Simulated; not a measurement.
A plane-wave run on GaCl2O

input.yaml

```yaml
crystal:
  lattice:
    - [6.009493, 0.0, 0.0]
    - [2.418926, 7.756757, 0.0]
    - [1.256318, 1.476083, 7.960911]
  atoms:
    - { symbol: Cl, position: [0.43066, 0.71593, 0.10029] }
    - { symbol: Cl, position: [0.56934, 0.28407, 0.89971] }
    - { symbol: Cl, position: [0.87425, 0.87701, 0.2133] }
    - { symbol: Cl, position: [0.12575, 0.12299, 0.7867] }
    - { symbol: Ga, position: [0.10898, 0.68544, 0.10997] }
    - { symbol: Ga, position: [0.89102, 0.31456, 0.89003] }
    - { symbol: Cl, position: [0.28644, 0.11746, 0.32896] }
    - { symbol: Cl, position: [0.71356, 0.88254, 0.67104] }
    - { symbol: Cl, position: [0.74308, 0.33492, 0.42029] }
    - { symbol: Cl, position: [0.25692, 0.66508, 0.57971] }
    - { symbol: Ga, position: [0.02172, 0.32315, 0.24929] }
    - { symbol: Ga, position: [0.97828, 0.67685, 0.75071] }
    - { symbol: O, position: [0.1017, 0.499, 0.2232] }
    - { symbol: O, position: [0.8983, 0.501, 0.7768] }
    - { symbol: O, position: [0.0475, 0.6963, 0.9248] }
    - { symbol: O, position: [0.9525, 0.3037, 0.0752] }
kpoints:
  mp_grid: { grid: [3, 3, 3], shift: [0.0, 0.0, 0.0] }
magnetization:
  spin_polarized: false
scf:
  occupations: { method: fermi_dirac }
  lower_state_search: "off"
  max_iter: 200
hamiltonian:
  pseudopotentials: { kind: paw }
  xc: pbe
basis:
  ecutwfc: 420
  fft_grid_basis: typed
output:
  forces: true
  stress: true
  eigenvalues: true
  bader: true
  populations: true
  elf: true
  write_potential: true
  volumetric_format: npy
  dos:
    e_range: [-12, 8]
    de: 0.05
    projected: { site_lists: { Cl: [Cl], Ga: [Ga], O: [O] } }
checkpoint:
  read: saved_state
```

The saved state is an earlier solution for the same cell, perhaps on another mesh. 

Excerpt of what it printed:

```
Pseudopotentials: kind: paw
Pseudopotential: Cl, paw, valence charge 7, recommended cutoff 420 eV (normal), Cl.paw
Pseudopotential: Ga, paw, valence charge 13, recommended cutoff 420 eV (normal), Ga.paw
Pseudopotential: O, paw, valence charge 6, recommended cutoff 420 eV (normal), O.paw
Functional definition: PBE
  exchange = pbe_x(kappa = kappa, mu = beta*pi^2/3)
  correlation = pbe_c(beta = beta)
Crystal: 16 atoms, lattice volume = 371.091 Å³
Basis set: ecut = 420 eV, 7249 PW (Γ), exchange–correlation on 90×120×120 points (8 copies of the dense FFT grid, shifted against one another)
Bands: 82, of which v1, the nominal top of the filled ones, is band 66 counted from 1 (65 counted from 0)
Symmetry: 2 space group operations
Space group: P-1 (ITA 2), of the structure as read, at distance tolerance 7.2e-5 Å
k-points: 14 of 27
Initial density: read from a saved state, or passed on in memory by an earlier SCF of this step, an earlier step, the calling program or the single point that the run made first
Functional: x = pbe(κ = 0.804, μ = 0.2195), c = pbe(β = 0.0667)
Free energy (F): -26031.2236 eV
Harris-Foulkes:  -26031.2236 eV  (|F-HF|=2.90e-8)
Internal energy: -26030.3497 eV  (E = F + TS)
E sigma→0 (E₀):  -26030.7866 eV
Entropy (-TS):   -0.8740 eV (-54.624 meV/atom)
Fermi energy:    0.5520 eV
--- Per-component energies (eV) ---
  E_band       = -899.7773
  E_kinetic    = 2492.5094
  E_local      = -18398.7596  (includes V_loc(G=0)·N_el)
  E_nonlocal   = 2152.0642
  E_hartree    = 8112.0363
  E_xc         = -1432.1910
  E_vxc        = -1589.5753  (∫ρ·V_xc dr)
  E_paw        = -13876.7782  (= ΣΔE_a)
  E_vpaw       = -1780.1074  (= ΣTr[D̂ρ^β])
  E_aug_tail   = 0.0106  (compensation charges beyond the density's cutoff)
  E_ewald      = -5079.2415
  E_smearing   = -0.8740  (= −TS)
--- Forces (eV/Å), atoms counted from 1 ---
  atom   1  Cl     4.3100     0.5148    -0.1515
  atom   2  Cl    -4.3100    -0.5148     0.1515
  atom   3  Cl    -1.7460     3.5972     1.8168
  atom   4  Cl     1.7460    -3.5972    -1.8168
  atom   5  Ga     2.4375     3.4577     1.7391
  atom   6  Ga    -2.4375    -3.4577    -1.7391
  atom   7  Cl     2.6075    -3.2755     1.4859
  atom   8  Cl    -2.6075     3.2755    -1.4859
  atom   9  Cl    -3.1324     0.7065     3.0628
  atom  10  Cl     3.1324    -0.7065    -3.0628
  atom  11  Ga    -0.4127    -2.2796     4.0064
  atom  12  Ga     0.4127     2.2796    -4.0064
  atom  13  O      2.7346     0.5046     3.5734
  atom  14  O     -2.7346    -0.5046    -3.5734
  atom  15  O      0.5756     1.2780    -0.6570
  atom  16  O     -0.5756    -1.2780     0.6570
--- Stress (GPa, compression-positive) ---
       23.1474       3.1992       2.3207
        3.1992      26.1331      -0.8816
        2.3207      -0.8816      28.8398
  P = ⅓ Tr σ = 26.0401 GPa (260.401 kbar)
```

Origin: a known structure type with other elements, at an estimated volume, so it need not be a known compound. Caveats: many states at the Fermi level without spin polarisation, so a magnetic state may lie lower; the k mesh is coarse if the cell is a metal; atoms or cell far from equilibrium.

The run behind this (16 atoms in its input) took 3.1 min of wall time on one thread (processor not recorded). The program was a development build.
